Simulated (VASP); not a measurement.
The system is ZnCdSe2.

```
Zn Cd Se
1.0
     3.98170    0.00000    0.00000
    -1.99085    3.44826    0.00000
     0.00000    0.00000    6.50374
Zn Cd Se
1 1 2
Cartesian
  0.0000 0.0000 0.0000
  0.0000 2.2988 2.6834
  0.0000 2.2988 5.0469
  1.9909 1.1494 1.6533
```

The cell was built by a generator and needn't be a form met in nature.

| Property | Result |
| --- | --- |
| Program | VASP 6.6.1 |
| Task | relaxation of cell and atoms |
| Functional | PBE |
| Potentials or basis | VASP PAW PBE potentials, release 64 (Zn, Cd, Se) |
| Cutoff | 520 eV |
| k mesh | 5 × 5 × 3 |
| Occupations | gaussian, width 0.15 eV |
| Spin | no spin polarisation |

At the start: pressure 9.1 GPa; volume 22.32 Å³/atom.

Problem. Where does the relaxation end?

Solution. Over 21 steps the energy falls by 286.8 meV/atom and the volume is 25.18 Å³/atom (+12.8 %); space group P3m1 (No. 156, to 0.05 Å).

Step by step:
```
step  energy change (eV)  largest force (eV/Å)  pressure (GPa)  volume (Å³)
   1              0.0000                3.7090            9.07        89.30
   2             -0.7344                1.3336           -3.69       106.59
   3             -0.7444                1.4125           -2.07       103.86
   4             -0.9553                1.0370           -1.59       100.93
   5             -1.0618                0.5255            2.20        94.80
   6             -1.0846                0.3986            0.58        96.67
   7             -1.0847                0.3349            1.39        96.40
   8             -1.1074                0.4239           -0.26        99.20
   9             -1.1075                0.4390           -0.87        99.52
  10             -1.1075                0.4305           -0.34        99.33
  11             -1.1253                0.3089           -0.30        99.07
  12             -1.1387                0.0714            0.52        98.51
  13             -1.1389                0.0753            0.72        98.56
  14             -1.1431                0.1693           -0.73       100.99
  15             -1.1435                0.1419           -0.11       100.23
  16             -1.1436                0.1385           -0.06       100.29
  17             -1.1435                0.1559           -0.50       100.64
  18             -1.1436                0.1447            0.11       100.35
  19             -1.1436                0.1503           -0.13       100.50
  20             -1.1467                0.0642           -0.34       100.69
  21             -1.1472                0.0566           -0.01       100.73
```

Final structure:
```cif
data_structure
_symmetry_space_group_name_H-M 'P 1'
_symmetry_Int_Tables_number 1
_cell_length_a 4.0987
_cell_length_b 4.0987
_cell_length_c 6.9240
_cell_angle_alpha 90.000
_cell_angle_beta 90.000
_cell_angle_gamma 120.000
_cell_volume 100.73
loop_
_atom_site_label
_atom_site_type_symbol
_atom_site_fract_x
_atom_site_fract_y
_atom_site_fract_z
_atom_site_occupancy
Zn1 Zn 0.00000 0.00000 0.93885 1
Cd1 Cd 0.33333 0.66667 0.43116 1
Se1 Se 0.33333 0.66667 0.81959 1
Se2 Se 0.66667 0.33333 0.25321 1
```

Time and hardware: the PBE cell relaxation behind this (4 atoms in its input) needed 2.8 min (wall time) on one MPI rank of Intel Xeon Platinum 8488C (Sapphire Rapids). The command was `mpirun -np 1 vasp_std > vasp.out`. The host was shared, so the time is rough.
